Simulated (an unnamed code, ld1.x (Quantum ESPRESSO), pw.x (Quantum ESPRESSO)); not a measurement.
## From atom to crystal: TM potential for Re (Z = 75)

ld1.x (Quantum ESPRESSO) 7.5 input, shortened:

```
&input
   title='Re', zed=75., rel=1, dft='PBESOL', iswitch=3,
   config='[Xe] 4f14 5d5 6s2 6p0'
 /
 &inputp
   pseudotype=2, tm=.true., lloc=0,
   nlcc=.true., rcore=1.35
 /
3
6P  2  1   0.00   0.00  3.10  3.10  0.0
5D  3  2   5.00   0.00  2.50  2.50  0.0
6S  1  0   2.00   0.00  2.45  2.45  0.0
 &test
   configts(1)='5d5 6s2 6p0'
 /
```

Crystal test: bcc Re in pw.x 7.5, no spin, 15³ k-points, Fermi–Dirac smearing 0.01 Ry, cutoffs 50/200 Ry. The lattice is a test structure that the element need not adopt, and mesh and smearing are coarse.

pw.x input:

```
&control
  calculation='scf', prefix='x', pseudo_dir='./', outdir='./tmp', tstress=.true., disk_io='none'
/
&system
  ibrav=0, nat=1, ntyp=1, ecutwfc=50, ecutrho=200, nbnd=11,
  occupations='smearing', smearing='fd', degauss=0.01
/
&electrons
  conv_thr=1e-09, mixing_beta=0.4, electron_maxstep=70
/
ATOMIC_SPECIES
Re 1.0 Re.UPF
CELL_PARAMETERS angstrom
  -1.54241875 1.54241875 1.54241875
  1.54241875 -1.54241875 1.54241875
  1.54241875 1.54241875 -1.54241875
ATOMIC_POSITIONS crystal
Re 0.0000 0.0000 0.0000
K_POINTS automatic
15 15 15 0 0 0
```

```bash
pw.x < Re.scf.in > Re.scf.out
```

**Question.** How does the run end?

**Answer.** It converges; the pressure is 14.10 GPa against 0.85 GPa from all-electron LAPW. The largest radius (3.10 bohr) exceeds half the bond length (2.52 bohr), so the spheres overlap, which is one possible source of error among others. This is a poor potential for the solid. The log shows:

```
     number of electrons       =         7.00
     number of Kohn-Sham states=           11
     kinetic-energy cutoff     =      50.0000  Ry
     charge density cutoff     =     200.0000  Ry
     scf convergence threshold =      1.0E-09
     Exchange-correlation= PBESOL
     number of k points=   120  Fermi-Dirac smearing, width (Ry)=  0.0100
     iteration #  1     ecut=    50.00 Ry     beta= 0.40
     total energy              =     -36.65487965 Ry
     estimated scf accuracy    <       0.03316505 Ry
     iteration #  2     ecut=    50.00 Ry     beta= 0.40
     total energy              =     -36.65395889 Ry
     estimated scf accuracy    <       0.00557276 Ry
     iteration #  3     ecut=    50.00 Ry     beta= 0.40
     total energy              =     -36.65472673 Ry
     estimated scf accuracy    <       0.00015041 Ry
     iteration #  4     ecut=    50.00 Ry     beta= 0.40
     total energy              =     -36.65473432 Ry
     estimated scf accuracy    <       0.00000484 Ry
     iteration #  5     ecut=    50.00 Ry     beta= 0.40
     total energy              =     -36.65473520 Ry
     estimated scf accuracy    <       0.00000002 Ry
     iteration #  6     ecut=    50.00 Ry     beta= 0.40
     total energy              =     -36.65473521 Ry
     estimated scf accuracy    <          5.5E-09 Ry
     iteration #  7     ecut=    50.00 Ry     beta= 0.40
     the Fermi energy is    18.1779 ev
!    total energy              =     -36.65473522 Ry
     estimated scf accuracy    <          4.4E-11 Ry
     smearing contrib. (-TS)   =      -0.00519032 Ry
     The total energy is F=E-TS. E is the sum of the following terms:
     one-electron contribution =      14.82735149 Ry
     hartree contribution      =       0.40139951 Ry
     xc contribution           =     -21.28862267 Ry
     ewald contribution        =     -30.58967322 Ry
     convergence has been achieved in   7 iterations
          total   stress  (Ry/bohr**3)                   (kbar)     P=      140.97
     Message from routine punch:
     Nothing written, as per user request (disk_io='none')
```

One of the runs behind this took 3.9 s on one thread of AMD EPYC 7R43. The host was shared with other jobs, which can slow a run.
